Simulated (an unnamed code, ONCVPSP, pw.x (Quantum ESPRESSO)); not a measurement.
# Ge (Z = 32): does the ONCV potential hold in the solid?

| Quantity | Value |
| --- | --- |
| Element | germanium |
| Generator | ONCVPSP 4.0.1.1 (patched build) |
| Type | optimised norm-conserving Vanderbilt (ONCV) |
| Functional | PBE |
| Relativity | scalar-relativistic |
| Frozen core | [Ar] 3d10 |
| Valence charge | 4 |
| Reference configuration | 4s1.5 4p2.5 |
| Partial waves | 4s: rc 1.75 bohr, ncon 4, nbas 7, qcut 4.2 1/bohr, 2 projectors, debl 3.5 Ha; 4p: rc 1.95 bohr, ncon 3, nbas 7, qcut 4.7 1/bohr, 2 projectors, debl 3.6 Ha |
| Local potential | polynomial inside 1.35 bohr (lpopt 1, dvloc0 0 Ha) |
| Core correction | polynomial model core, fcfact 0.75 |

Crystal test: bcc Ge in pw.x 7.5, no spin, 14³ k-points, Fermi–Dirac smearing 0.01 Ry, cutoffs 70/280 Ry. The reference is all-electron LAPW (unnamed code) with the same functional, mesh and smearing; V0 and B0 come from Birch–Murnaghan fits to the pressures at five volumes. Errors are pseudo minus all-electron; Δ is the rms difference of the E(V) curves that follow from these fits, minima aligned, over ±6 % about the mean V0. Mesh and smearing are coarse, so the numbers serve the comparison and aren't converged zero-temperature values; the lattice is a test structure that the element need not adopt.

All-electron: a0 = 3.377 Å (V0 = 19.26 Å³/atom), B0 = 64.5 GPa.

Question: How far does the potential miss the all-electron equation of state?

Answer: mean pressure error (GPa): -13.38. The pressure does not cross zero within the volumes sampled, so no fit is given. This is a poor potential for the solid.

| V (Å³/atom) | P all-electron (GPa) | P pseudo (GPa) |
| --- | --- | --- |
| 18.392 | 3.30 | -12.69 |
| 18.876 | 1.36 | -13.16 |
| 19.360 | -0.33 | -13.56 |
| 19.844 | -1.80 | -13.88 |
| 20.328 | -3.08 | -14.13 |

Question: At the middle volume, how do free energy and pressure move when the wave cutoff is lowered (ecutrho kept at four times it)?

Answer:

```csv
cutoff (Ry),shift of F (meV/atom),shift of P (GPa)
32,+11.1,-0.12
42,+5.7,+0.06
56,+4.0,-0.02
```

The run at the middle volume (104 k-points, 4 iterations) took about 17 s on one core of a shared host (Neoverse-N1, 64 threads, 124 GiB, load 54).
